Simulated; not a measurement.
Below is a relaxed structure of GaCl3. The cell was found from a structure generator's guess, not taken from experiment.

Theory: DFT PBE, scalar-relativistic, plane waves, PAW. Cutoff 420 eV, Γ-centred mesh, Gaussian smearing, no spin polarisation.

```xyz
4
Lattice="-2.9141 2.9141 2.9141 2.9141 -2.9141 2.9141 2.9141 2.9141 -2.9141" Properties=species:S:1:pos:R:3 pbc="T T T"
Ga    0.0000    0.0000    0.0000
Cl    0.0000    0.0000    2.9141
Cl    0.0000    2.9141    0.0000
Cl    2.9141    0.0000    0.0000
```

The zero of energy is the elements' standard structures at the same level (Cl₂ as a molecule); no fitted shifts are applied.

(1) Find its symmetry and describe it.

(2) What is its formation energy per atom?

(3) Is it a metal?

Results:

(1) Im-3m (No. 229). Conventional cell: a = 5.828 Å. Ga has 6 Cl at 2.91 Å; Cl is surrounded by 2 Ga at 2.91 Å and 4 Cl at 2.91 Å.

(2) −0.10 eV/atom. It lies below the elements, which doesn't yet make it stable against other compounds or structures.

(3) Yes, bands cross the Fermi level on the 12×12×12 mesh.

The last run used a 12×12×12 mesh for its 4-atom cell and Gaussian smearing of 0.10 eV. The end has R-3m (No. 166) at a tolerance of 0.01 Å; the cell shown is made exact in the group found at 0.05 Å. The cell is a metal run without spin; a magnetic state may lie lower. Symmetry constrained the relaxation, so the result can be a saddle point.

Wall-clock times with 4 atoms in the input, where recorded: PBE single point, 4 s; PBE cell relaxation (2 runs), 45 s to 8.7 min each. They ran on one thread of Arm Neoverse V1. Launch command: `dft run input.yaml --threads 1 --pin off --max-ram 2048MiB --backend cpu --events-out ev --progress --plain --runs-dir out`. The times give a sense of scale, and aren't a controlled comparison. The hosts were shared with other jobs. The program was a development build.
